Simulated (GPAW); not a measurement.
# CuO (P-6m2) in GPAW: further runs

One crystal, CuO, is run at these levels: PBEsol+D3(BJ), RPBE+D4, r4SCAN; tasks: relaxation of cell and atoms.

All numbers are computed with GPAW 26.7.0; they aren't measurements. Logs are shortened: lines on timing, memory, paths and dates and some standing lists are left out, and cuts for length are marked. The log counts tension as positive stress, the text compression.

## 1. Starting point

It takes space group P-6m2 (No. 187, hexagonal). The conventional cell has a = 2.836 Å, b = 2.836 Å, c = 2.768 Å, α = 90.00°, β = 90.00°, γ = 120.00°. Cu (site symmetry -6m2) has 6 O at 2.14 Å as nearest neighbours. O (site symmetry -6m2) is surrounded by 6 Cu at 2.14 Å.

Measurements of this composition are mostly on another form, of space group No. 15.

## 2. Relaxation of cell and atoms, PBEsol+D3(BJ)

Contents of run.py:

```python
from ase.calculators.mixing import SumCalculator
from ase.filters import FrechetCellFilter
from ase.io import read, write
from ase.optimize import BFGS
from dftd3.ase import DFTD3
from gpaw import GPAW, PW, setup_paths

setup_paths.insert(0, '.')

atoms = read('POSCAR')

calc = GPAW(mode=PW(800),
            xc='PBEsol',
            kpts={'size': (8, 8, 7), 'gamma': True},
            occupations={'name': 'fermi-dirac', 'width': 0.05},
            nbands=19,
            convergence={'density': 1e-05, 'energy': 1e-05},
            maxiter=150,
            txt='gpaw.txt')
atoms.calc = SumCalculator([calc, DFTD3(method='pbesol', damping='d3bj')])
opt = BFGS(FrechetCellFilter(atoms), trajectory='relax.traj', logfile='-')
done = opt.run(fmax=0.01, steps=40)
calc.write('gs.gpw')
write('result.traj', atoms)
print('Converged:', done)
print('Cell:', atoms.cell.cellpar().round(4))
print('Volume:', round(atoms.get_volume(), 4))
print(atoms.get_scaled_positions().round(5))
```

Contents of POSCAR:

```
CuO
1.0
    2.8363251093      0.0000000000      0.0000000000
   -1.4181625547      2.4563295981      0.0000000000
    0.0000000000      0.0000000000      2.7681127800
Cu O
1 1
Direct
    0.0000000000      0.0000000000      0.0000000000
    0.6666666667      0.3333333333      0.5000000000
```

Potentials or basis: PAW data sets generated in the run's folder for this functional, pw.

The run is started by

```console
gpaw-setup -f PBEsol Cu O
OMP_NUM_THREADS=1 python run.py
```

gpaw.txt:

```text
__  _  _
 | _ |_)|_||  |
 |__||  | ||/\| - 26.7.0

Input parameters:
  mode=PW(ecut=800.0),
  convergence={'density': 1e-05, 'energy': 1e-05},
  kpts=MonkhorstPack(size=(8, 8, 7), gamma=True),
  maxiter=150,
  nbands=19,
  occupations=Occupations(name='fermi-dirac', width=0.05),
  xc=XC(name='PBEsol')

Diagonalizing LCAO Hamiltonian
Converting LCAO to pw mode

           O

       Cu

Atoms  # Å, Bohr magnetons
|   | symbol |        x |        y |        z |    initial magnetic moments |
|---|--------|----------|----------|----------|-----------------------------|
| 0 |     Cu | 0.000000 | 0.000000 | 0.000000 | ( 0.0000,  0.0000,  0.0000) |
| 1 |      O | 1.418163 | 0.818777 | 1.384056 | ( 0.0000,  0.0000,  0.0000) |

Unit cell  # Å
| periodic |         x |        y |        z |  lengths |     angles |
|----------|-----------|----------|----------|----------|------------|
|      yes |  2.836325 | 0.000000 | 0.000000 | 2.836325 |  90.000000 |
|      yes | -1.418163 | 2.456330 | 0.000000 | 2.836325 |  90.000000 |
|      yes |  0.000000 | 0.000000 | 2.768113 | 2.768113 | 120.000000 |

Number of symmetries: 12
Symmetry operations  # r_c * U_cc + t_c -> r_c
|    | kind |            matrix            |
|----|------|------------------------------|
|  0 |  σ   |  1, 1, 0,  0,-1, 0,  0, 0, 1 |
|  1 |  C2  |  1, 1, 0,  0,-1, 0,  0, 0,-1 |
|  2 |  E   |  1, 0, 0,  0, 1, 0,  0, 0, 1 |
|  3 |  σ   |  1, 0, 0,  0, 1, 0,  0, 0,-1 |
|  4 |  C3  |  0, 1, 0, -1,-1, 0,  0, 0, 1 |
|  5 |  S3  |  0, 1, 0, -1,-1, 0,  0, 0,-1 |
|  6 |  σ   |  0,-1, 0, -1, 0, 0,  0, 0, 1 |
|  7 |  C2  |  0,-1, 0, -1, 0, 0,  0, 0,-1 |
|  8 |  σ   | -1, 0, 0,  1, 1, 0,  0, 0, 1 |
|  9 |  C2  | -1, 0, 0,  1, 1, 0,  0, 0,-1 |
| 10 |  C3  | -1,-1, 0,  1, 0, 0,  0, 0, 1 |
| 11 |  S3  | -1,-1, 0,  1, 0, 0,  0, 0,-1 |
[... 169 lines left out ...]
|          1 |         2.875 |     2.000 |
|          2 |         2.875 |     2.000 |
|          3 |         3.254 |     2.000 |
|          4 |         3.827 |     2.000 |
|          5 |         4.702 |     2.000 |
[... 9 lines left out ...]
|         15 |        32.621 |     0.000 |
|         16 |        32.621 |     0.000 |
|        ... |               |           |
|         18 |        38.291 |     0.000 |

No gap
No difference between direct/indirect transitions

Stress tensor  # eV/Ang^3
|        x |        y |        z |
|----------|----------|----------|
| 0.025838 | 0.000000 | 0.000000 |
| 0.000000 | 0.025838 | 0.000000 |
| 0.000000 | 0.000000 | 0.092660 |

Forces  # eV/Ang
|        x |       y |       z |
|----------|---------|---------|
| -0.00000 | 0.00000 | 0.00000 |  # Cu   0
| -0.00000 | 0.00000 | 0.00000 |  # O    1

Interpolating wave functions to new cell

           O

       Cu

Atoms  # Å, Bohr magnetons
|   | symbol |        x |         y |         z |    initial magnetic moments |
|---|--------|----------|-----------|-----------|-----------------------------|
| 0 |     Cu | 0.000000 | -0.000000 | -0.000000 | ( 0.0000,  0.0000,  0.0000) |
| 1 |      O | 1.413085 |  0.815845 |  1.372774 | ( 0.0000,  0.0000,  0.0000) |

Unit cell  # Å
| periodic |         x |         y |         z |  lengths |     angles |
|----------|-----------|-----------|-----------|----------|------------|
|      yes |  2.826170 | -0.000000 |  0.000000 | 2.826170 |  90.000000 |
|      yes | -1.413085 |  2.447535 | -0.000000 | 2.826170 |  90.000000 |
|      yes |  0.000000 | -0.000000 |  2.745548 | 2.745548 | 120.000000 |

Number of symmetries: 12
Symmetry operations  # r_c * U_cc + t_c -> r_c
|    | kind |            matrix            |
|----|------|------------------------------|
|  0 |  σ   |  1, 1, 0,  0,-1, 0,  0, 0, 1 |
|  1 |  C2  |  1, 1, 0,  0,-1, 0,  0, 0,-1 |
|  2 |  E   |  1, 0, 0,  0, 1, 0,  0, 0, 1 |
|  3 |  σ   |  1, 0, 0,  0, 1, 0,  0, 0,-1 |
|  4 |  C3  |  0, 1, 0, -1,-1, 0,  0, 0, 1 |
|  5 |  S3  |  0, 1, 0, -1,-1, 0,  0, 0,-1 |
|  6 |  σ   |  0,-1, 0, -1, 0, 0,  0, 0, 1 |
|  7 |  C2  |  0,-1, 0, -1, 0, 0,  0, 0,-1 |
|  8 |  σ   | -1, 0, 0,  1, 1, 0,  0, 0, 1 |
|  9 |  C2  | -1, 0, 0,  1, 1, 0,  0, 0,-1 |
| 10 |  C3  | -1,-1, 0,  1, 0, 0,  0, 0, 1 |
| 11 |  S3  | -1,-1, 0,  1, 0, 0,  0, 0,-1 |
[... 167 lines left out ...]
|          1 |         2.997 |     2.000 |
|          2 |         2.997 |     2.000 |
|          3 |         3.407 |     2.000 |
|          4 |         4.019 |     2.000 |
|          5 |         4.895 |     2.000 |
[... 9 lines left out ...]
|         15 |        33.059 |     0.000 |
|         16 |        33.059 |     0.000 |
|        ... |               |           |
|         18 |        38.798 |     0.000 |

No gap
No difference between direct/indirect transitions

Stress tensor  # eV/Ang^3
|        x |        y |        z |
|----------|----------|----------|
| 0.012049 | 0.000000 | 0.000000 |
| 0.000000 | 0.012049 | 0.000000 |
| 0.000000 | 0.000000 | 0.069432 |

Forces  # eV/Ang
|        x |       y |       z |
|----------|---------|---------|
|  0.00000 | 0.00000 | 0.00000 |  # Cu   0
| -0.00000 | 0.00000 | 0.00000 |  # O    1

Interpolating wave functions to new cell

           O

       Cu

Atoms  # Å, Bohr magnetons
|   | symbol |        x |         y |        z |    initial magnetic moments |
|---|--------|----------|-----------|----------|-----------------------------|
| 0 |     Cu | 0.000000 | -0.000000 | 0.000000 | ( 0.0000,  0.0000,  0.0000) |
| 1 |      O | 1.395867 |  0.805904 | 1.331899 | ( 0.0000,  0.0000,  0.0000) |
[... 211 lines left out ...]
No gap
No difference between direct/indirect transitions

Stress tensor  # eV/Ang^3
|         x |         y |         z |
|-----------|-----------|-----------|
| -0.046752 | -0.000000 |  0.000000 |
| -0.000000 | -0.046752 |  0.000000 |
|  0.000000 |  0.000000 | -0.030846 |

Forces  # eV/Ang
|       x |        y |       z |
|---------|----------|---------|
| 0.00000 |  0.00000 | 0.00000 |  # Cu   0
| 0.00000 | -0.00000 | 0.00000 |  # O    1

Interpolating wave functions to new cell

           O

       Cu

Atoms  # Å, Bohr magnetons
|   | symbol |        x |         y |        z |    initial magnetic moments |
|---|--------|----------|-----------|----------|-----------------------------|
| 0 |     Cu | 0.000000 | -0.000000 | 0.000000 | ( 0.0000,  0.0000,  0.0000) |
| 1 |      O | 1.398384 |  0.807357 | 1.334714 | ( 0.0000,  0.0000,  0.0000) |

Unit cell  # Å
| periodic |         x |         y |         z |  lengths |     angles |
|----------|-----------|-----------|-----------|----------|------------|
|      yes |  2.796768 | -0.000000 | -0.000000 | 2.796768 |  90.000000 |
|      yes | -1.398384 |  2.422072 | -0.000000 | 2.796768 |  90.000000 |
|      yes |  0.000000 | -0.000000 |  2.669428 | 2.669428 | 120.000000 |
[... 203 lines left out ...]
No gap
No difference between direct/indirect transitions

Stress tensor  # eV/Ang^3
|         x |         y |         z |
|-----------|-----------|-----------|
| -0.039398 | -0.000000 |  0.000000 |
| -0.000000 | -0.039398 |  0.000000 |
|  0.000000 |  0.000000 | -0.021122 |

Forces  # eV/Ang
|       x |       y |       z |
|---------|---------|---------|
| 0.00000 | 0.00000 | 0.00000 |  # Cu   0
| 0.00000 | 0.00000 | 0.00000 |  # O    1

Interpolating wave functions to new cell

           O

       Cu

Atoms  # Å, Bohr magnetons
|   | symbol |        x |         y |        z |    initial magnetic moments |
|---|--------|----------|-----------|----------|-----------------------------|
| 0 |     Cu | 0.000000 | -0.000000 | 0.000000 | ( 0.0000,  0.0000,  0.0000) |
| 1 |      O | 1.400322 |  0.808477 | 1.334257 | ( 0.0000,  0.0000,  0.0000) |

Unit cell  # Å
| periodic |         x |        y |         z |  lengths |     angles |
|----------|-----------|----------|-----------|----------|------------|
|      yes |  2.800645 | 0.000000 | -0.000000 | 2.800645 |  90.000000 |
|      yes | -1.400322 | 2.425430 |  0.000000 | 2.800645 |  90.000000 |
|      yes |  0.000000 | 0.000000 |  2.668514 | 2.668514 | 120.000000 |
[... 202 lines left out ...]
No gap
No difference between direct/indirect transitions

Stress tensor  # eV/Ang^3
|         x |         y |         z |
|-----------|-----------|-----------|
| -0.035844 | -0.000000 |  0.000000 |
| -0.000000 | -0.035844 |  0.000000 |
|  0.000000 |  0.000000 | -0.019370 |

Forces  # eV/Ang
|        x |        y |       z |
|----------|----------|---------|
| -0.00000 | -0.00000 | 0.00000 |  # Cu   0
|  0.00000 | -0.00000 | 0.00000 |  # O    1

Interpolating wave functions to new cell

           O

       Cu

Atoms  # Å, Bohr magnetons
|   | symbol |        x |         y |        z |    initial magnetic moments |
|---|--------|----------|-----------|----------|-----------------------------|
| 0 |     Cu | 0.000000 | -0.000000 | 0.000000 | ( 0.0000,  0.0000,  0.0000) |
| 1 |      O | 1.405769 |  0.811621 | 1.329553 | ( 0.0000,  0.0000,  0.0000) |

Unit cell  # Å
| periodic |         x |        y |         z |  lengths |     angles |
|----------|-----------|----------|-----------|----------|------------|
|      yes |  2.811538 | 0.000000 | -0.000000 | 2.811538 |  90.000000 |
|      yes | -1.405769 | 2.434863 |  0.000000 | 2.811538 |  90.000000 |
|      yes |  0.000000 | 0.000000 |  2.659106 | 2.659106 | 120.000000 |
[... 203 lines left out ...]
No gap
No difference between direct/indirect transitions

Stress tensor  # eV/Ang^3
|         x |         y |         z |
|-----------|-----------|-----------|
| -0.028486 | -0.000000 |  0.000000 |
| -0.000000 | -0.028486 |  0.000000 |
|  0.000000 |  0.000000 | -0.021817 |

Forces  # eV/Ang
|       x |       y |       z |
|---------|---------|---------|
| 0.00000 | 0.00000 | 0.00000 |  # Cu   0
| 0.00000 | 0.00000 | 0.00000 |  # O    1

Interpolating wave functions to new cell

           O

       Cu

Atoms  # Å, Bohr magnetons
|   | symbol |        x |         y |        z |    initial magnetic moments |
|---|--------|----------|-----------|----------|-----------------------------|
| 0 |     Cu | 0.000000 | -0.000000 | 0.000000 | ( 0.0000,  0.0000,  0.0000) |
| 1 |      O | 1.407080 |  0.812378 | 1.326407 | ( 0.0000,  0.0000,  0.0000) |

Unit cell  # Å
| periodic |         x |        y |         z |  lengths |     angles |
|----------|-----------|----------|-----------|----------|------------|
|      yes |  2.814160 | 0.000000 | -0.000000 | 2.814160 |  90.000000 |
|      yes | -1.407080 | 2.437134 |  0.000000 | 2.814160 |  90.000000 |
|      yes |  0.000000 | 0.000000 |  2.652814 | 2.652814 | 120.000000 |
[... 438 lines left out ...]
No gap
No difference between direct/indirect transitions

Stress tensor  # eV/Ang^3
|         x |         y |         z |
|-----------|-----------|-----------|
| -0.029276 | -0.000000 |  0.000000 |
| -0.000000 | -0.029276 |  0.000000 |
|  0.000000 |  0.000000 | -0.029359 |

Forces  # eV/Ang
|        x |        y |       z |
|----------|----------|---------|
|  0.00000 | -0.00000 | 0.00000 |  # Cu   0
| -0.00000 | -0.00000 | 0.00000 |  # O    1

# Writing to gs.gpw (mode='')
```

It took 76 s on 1 thread of Arm Neoverse V2, shared host; peak memory 0.2 GiB.

Results:

```yaml
Free_energy: -10.7287 eV
Relaxed_volume: 9.09 Å³/atom
Relaxed_cell: a = 2.814 Å, b = 2.814 Å, c = 2.650 Å, α = 90.00°, β = 90.00°, γ = 120.00°
Space_group_after_relaxing_to_0.05_Å: P-6m2 (No. 187)
Energy_gained_by_relaxing: 27.2 meV/atom
Ionic_steps: 8
Pressure_after_relaxing: 0.0 GPa
Band_gap_on_the_k_mesh: none (metal or under the smearing width)
Dispersion_energy_per_atom: -0.262 eV
```

Step by step:
```csv
step,energy change (eV),largest force (eV/Å),pressure (GPa),volume (Å³)
1,0.0000,0.0000,-11.91,19.29
2,-0.0219,0.0000,-9.33,18.99
3,-0.0511,0.0000,1.80,17.98
4,-0.0523,0.0000,0.55,18.08
5,-0.0530,0.0000,0.10,18.13
6,-0.0543,0.0000,-0.51,18.20
7,-0.0545,0.0000,-0.29,18.19
8,-0.0544,0.0000,-0.04,18.18
```

Final structure:
```yaml
crystal:
  lattice:
    - [2.81395, 0.00000, 0.00000]
    - [-1.40698, 2.43696, 0.00000]
    - [0.00000, 0.00000, 2.65050]
  atoms:
    - { symbol: Cu, position: [0.00000, 0.00000, 0.00000] }
    - { symbol: O, position: [0.66667, 0.33333, 0.50000] }
```

Caveat: with this Cu data set, volumes or pressures lay over 1.5 % or 2 GPa off other programs in two to four cells of ten; the real-space grid changes only in steps as the cell moves; an odd number of electrons without spin polarisation forces a metal; a magnetic or distorted state may lie lower; the run has no spin polarisation; semilocal functionals often make such compounds metallic where correlation or magnetic order opens a gap, which also shifts bond lengths; pairwise dispersion overbinds metals, which lowers pressure and volume. With open d or f shells a metallic result of PBEsol can be an artefact of self-interaction; +U or a hybrid may open a gap.

## 3. Relaxation of cell and atoms, RPBE+D4

Contents of run.py:

```python
from ase.calculators.mixing import SumCalculator
from ase.filters import FrechetCellFilter
from ase.io import read, write
from ase.optimize import LBFGS
from dftd4.ase import DFTD4
from gpaw import GPAW, PW

atoms = read('CuO.xyz')

calc = GPAW(mode=PW(800),
            xc='RPBE',
            kpts={'size': (8, 8, 7), 'gamma': True},
            occupations={'name': 'fermi-dirac', 'width': 0.05},
            nbands=19,
            convergence={'density': 1e-05, 'energy': 1e-05},
            maxiter=150,
            txt='gpaw.txt')
atoms.calc = SumCalculator([calc, DFTD4(method='rpbe')])
opt = LBFGS(FrechetCellFilter(atoms), trajectory='relax.traj', logfile='-')
done = opt.run(fmax=0.02, steps=60)
calc.write('gs.gpw')
write('result.traj', atoms)
print('Converged:', done)
print('Cell:', atoms.cell.cellpar().round(4))
print('Volume:', round(atoms.get_volume(), 4))
print(atoms.get_scaled_positions().round(5))
```

Contents of CuO.xyz:

```xyz
2
Lattice="2.8363251093 0.0000000000 0.0000000000 -1.4181625547 2.4563295981 0.0000000000 0.0000000000 0.0000000000 2.7681127800" Properties=species:S:1:pos:R:3 pbc="T T T"
Cu     0.0000000000      0.0000000000      0.0000000000
O      1.4181625548      0.8187765326      1.3840563900
```

Potentials or basis: the program's PAW data sets (release 1.2.1) made for this functional, pw.

The run is started by

```console
OMP_NUM_THREADS=1 python run.py
```

Run time: 1.7 min. Hardware: 1 thread of Arm Neoverse V2, shared host; peak memory 0.23 GiB.

The run converged. Its results:

| Item | Value |
| --- | --- |
| Free energy | -9.8390 eV |
| Relaxed volume | 9.58 Å³/atom |
| Relaxed cell | a = 2.863 Å, b = 2.863 Å, c = 2.698 Å, α = 90.00°, β = 90.00°, γ = 120.00° |
| Space group after relaxing (to 0.05 Å) | P-6m2 (No. 187) |
| Energy gained by relaxing | 5.9 meV/atom |
| Ionic steps | 5 |
| Pressure after relaxing | 0.0 GPa |
| Band gap on the k mesh | none (metal or under the smearing width) |
| Dispersion energy per atom | -0.715 eV |

The path:
| step | energy change (eV) | largest force (eV/Å) | pressure (GPa) | volume (Å³) |
| --- | --- | --- | --- | --- |
| 1 | 0.0000 | 0.0000 | -2.18 | 19.29 |
| 2 | -0.0026 | 0.0000 | -1.62 | 19.23 |
| 3 | -0.0092 | 0.0000 | 1.57 | 18.95 |
| 4 | -0.0097 | 0.0000 | 1.38 | 18.98 |
| 5 | -0.0118 | 0.0000 | 0.02 | 19.15 |

Final structure:
```
Cu O
1.0
     2.86294    0.00000    0.00000
    -1.43147    2.47937    0.00000
     0.00000    0.00000    2.69824
Cu O
1 1
Direct
  0.00000 0.00000 0.00000
  0.66667 0.33333 0.50000
```

Levels at points of the mesh, in eV from the Fermi level:
```csv
k point,band 5,band 6,band 7,band 8,band 9,band 10,band 11,band 12,band 13,band 14
"(0.00, 0.00, 0.00)",-2.38,-1.70,-1.70,-0.12,-0.12,1.20,15.59,16.25,16.25,19.56
"(0.50, 0.00, 0.00)",-2.93,-1.80,-1.33,-1.21,0.33,6.15,8.91,15.61,17.23,18.43
"(0.50, 0.50, 0.00)",-2.93,-1.80,-1.33,-1.21,0.33,6.15,8.91,15.61,17.23,18.43
```

Caveat: with this Cu data set, volumes or pressures lay over 1.5 % or 2 GPa off other programs in two to four cells of ten; the real-space grid changes only in steps as the cell moves; an odd number of electrons without spin polarisation forces a metal; a magnetic or distorted state may lie lower; the run has no spin polarisation; semilocal functionals often make such compounds metallic where correlation or magnetic order opens a gap, which also shifts bond lengths; pairwise dispersion overbinds metals, which lowers pressure and volume. With open d or f shells a metallic result of RPBE can be an artefact of self-interaction; +U or a hybrid may open a gap.

(Part 1 of 2 ends here.)
